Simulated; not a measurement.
# GdBi: pressure and energy less free atoms against volume scale

Periodic Kohn-Sham DFT of a crystal at fixed atoms, scaled to volume_scale times the given cell; pressure positive in compression, energy less spherical unpolarised free atoms, largest_vzz the field gradient of largest size among the nuclei. The results are calculated, by an electronic-structure code.

The cell before it is scaled or strained (space group Fm-3m, No. 225):
```
CELL_PARAMETERS angstrom
0.00000 3.20360 3.20360
3.20360 0.00000 3.20360
3.20360 3.20360 0.00000
ATOMIC_POSITIONS crystal
Gd 0.00000 0.00000 0.00000
Bi 0.50000 0.50000 0.50000
```

Settings of every row: method all-electron LAPW; functional PBE; relativity scalar; k mesh 11x11x11; filling fermi-dirac; smearing width 0.05 eV; basis error target 0.25 meV/atom; nucleus gaussian.

Atom:
| element | start moment (bohr magneton) |
| --- | --- |
| Gd | 7 |
| Bi | 0 |

Limits: no spin-orbit coupling on heavy atoms; open f shell, the state may not be the lowest; the cell comes from a prototype or a list of computed structures and needn't be the stable phase; with one magnetic atom in the cell only parallel moments are possible.

| row | volume scale | V (Å³/atom) | pressure (GPa) | energy less free atoms (eV/atom) | cell moment (bohr magneton) |
| --- | --- | --- | --- | --- | --- |
| 1 | 0.95 | 31.235 | 2.811 | -9.9066 | 6.985 |
| 2 | 0.975 | 32.057 | ? | ? | ? |
| 3 | 1 | 32.878 | 0.003 | -9.9204 | 6.98 |
| 4 | 1.025 | 33.701 | -1.138 | -9.9174 | 6.976 |
| 5 | 1.05 | 34.523 | -2.141 | -9.9089 | 6.971 |

Question: what pressure and energy less free atoms should row 2 give?

Worked fit of pressure. Take u = (V_r/V)^(2/3) − 1 with V_r = 33.29 Å³ an atom, which is twice the finite (Eulerian) strain; such expansions in the strain, on which the Birch-Murnaghan equation of state is built, carry the rest volume and the bulk modulus. The shown rows have u = 0.04339, 0.00834, -0.00815, -0.02395. Least squares give pressure = −0.5884 + 69.587 × u + 201.6 × u² GPa; a straight line predicts inner rows, each left out in turn, worse (root mean square 0.14 against 0.0084 GPa). The rows lie off it by 0.000, -0.003, 0.004, -0.002. The withheld row has u = 0.02548, so the fit gives −0.5884 + 69.587 × (0.02548) + 201.6 × (0.02548)² = 1.316 GPa.

The calculation gave 1.31 GPa. The fit lies 0.006 GPa (0.12 % of the column's range) above it; its largest miss of a shown row is 0.004 GPa.

Worked fit of energy less free atoms. Take u = (V_r/V)^(2/3) − 1 with V_r = 33.29 Å³ an atom, which is twice the finite (Eulerian) strain; such expansions in the strain, on which the Birch-Murnaghan equation of state is built, carry the rest volume and the bulk modulus. The shown rows have u = 0.04339, 0.00834, -0.00815, -0.02395. Least squares give energy less free atoms = −9.91964 − 0.1823 × u + 11.127 × u² eV/atom; a straight line predicts inner rows, each left out in turn, worse (root mean square 0.0077 against 3.4e-05 eV/atom). All shown rows lie on it to the printed digit. The withheld row has u = 0.02548, so the fit gives −9.91964 − 0.1823 × (0.02548) + 11.127 × (0.02548)² = -9.9171 eV/atom.

The calculation gave -9.9171 eV/atom. The fit meets it to the printed digit.

The other values of row 2: cell moment 6.984 bohr magneton.

Time and hardware: 5 timed runs behind this (inputs of 2 atoms) needed 55 to 82 s of wall time each (median 59 s), on one thread of Intel Xeon Platinum 8488C (Sapphire Rapids). Launch command: `dft run input.yaml --threads 1 --pin off --max-ram 3072MiB --backend cpu --events-out ev --progress --plain --runs-dir out`. The hosts were shared, so the times are rough. The program was a development build.
